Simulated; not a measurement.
Theory: DFT PBE, scalar-relativistic, plane waves, PAW. Settings: cutoff 420 eV, Γ-centred meshes spaced at most about 0.3 Å⁻¹, and about 0.25 Å⁻¹ or finer for metals (2π included), Gaussian smearing. No spin polarisation.

Temperature and zero-point effects are left out.

Compare these two cells of TaTi3Si8, each relaxed at this level.

A.

```cif
data_structure
_symmetry_space_group_name_H-M 'C222'
_symmetry_Int_Tables_number 21
_cell_length_a 4.8215
_cell_length_b 8.5801
_cell_length_c 8.2932
_cell_angle_alpha 90.000
_cell_angle_beta 90.000
_cell_angle_gamma 90.000
_cell_volume 343.08
loop_
_atom_site_label
_atom_site_type_symbol
_atom_site_symmetry_multiplicity
_atom_site_Wyckoff_symbol
_atom_site_fract_x
_atom_site_fract_y
_atom_site_fract_z
_atom_site_occupancy
Ti1 Ti 4 k 0.25000 0.25000 0.25006 1
Ti2 Ti 2 a 0.00000 0.00000 0.00000 1
Ta1 Ta 2 c 0.50000 0.00000 0.50000 1
Si1 Si 4 k 0.25000 0.25000 0.59462 1
Si2 Si 4 k 0.75000 0.25000 0.08627 1
Si3 Si 4 j 0.50000 0.00000 0.83988 1
Si4 Si 4 i 0.00000 0.00000 0.33483 1
```

B.

```cif
data_structure
_symmetry_space_group_name_H-M 'C222'
_symmetry_Int_Tables_number 21
_cell_length_a 8.2884
_cell_length_b 8.5867
_cell_length_c 4.8174
_cell_angle_alpha 90.000
_cell_angle_beta 90.000
_cell_angle_gamma 90.000
_cell_volume 342.85
loop_
_atom_site_label
_atom_site_type_symbol
_atom_site_symmetry_multiplicity
_atom_site_Wyckoff_symbol
_atom_site_fract_x
_atom_site_fract_y
_atom_site_fract_z
_atom_site_occupancy
Ti1 Ti 2 d 0.00000 0.00000 0.50000 1
Ti2 Ti 4 k 0.25000 0.25000 0.75272 1
Ta1 Ta 2 b 0.50000 0.00000 0.00000 1
Si1 Si 4 f 0.33592 0.00000 0.50000 1
Si2 Si 4 e 0.83902 0.00000 0.00000 1
Si3 Si 8 l 0.59043 0.74820 0.25461 1
```

Question: Which arrangement of the elements on these sites is preferred, and by what margin?

Answer: They are level within the accuracy (2 meV/atom apart, with B the lower in these runs). The two share one framework of sites and differ in which element sits where. A has space group C222 (No. 21), 14.3 Å³/atom and no gap on its mesh; B has space group C222 (No. 21), 14.3 Å³/atom and no gap. Counting Si atoms around Ta and Ti (those within 1.25 times the shortest such distance or 1.15 times the sum of covalent radii, 1.27 where that leaves under three), A and B both have Ta 10, Ti 10. A holds Si–Si nets (shortest 2.53 Å); B holds Si–Si bonds in all directions (shortest 2.53 Å). In A, Ti on a site of symmetry 2 is surrounded by 4 Si at 2.56–2.57 Å, 6 Si at 2.73–2.86 Å, 2 Ta at 3.22 Å and 2 Ti at 3.22 Å; Ta has 4 Si at 2.58 Å, 6 Si at 2.77–2.82 Å and 4 Ti at 3.22 Å; Si on its first site is surrounded by 3 Si at 2.53–2.65 Å, 2 Ta at 2.58 Å, 3 Ti at 2.73–2.86 Å, 2 Si at 2.88 Å and 4 Si at 3.19–3.27 Å; 4 more sites not described. In B, Ti on a site of symmetry 222 is surrounded by 4 Si at 2.55 Å, 6 Si at 2.75–2.78 Å and 4 Ti at 3.22 Å; Ta is surrounded by 4 Si at 2.60 Å, 6 Si at 2.77–2.81 Å and 4 Ti at 3.21 Å; around Si on a site of symmetry 2 lie 2 Si at 2.54 Å, 2 Ti at 2.57 Å, 3 Si at 2.72–2.81 Å, 2 Ta at 2.77 Å, 1 Ti at 2.78 Å and 4 Si at 3.17–3.24 Å; 3 more sites not described. Both come from invented guesses. Shaken at random and relaxed again, A came back. Shaken at random and relaxed again, B came back. Checks on B: no imaginary mode on a 1×1×2 q mesh.

For metals, differences of a few meV/atom aren't resolved. These runs have no spin–orbit coupling, which can matter for Ta.
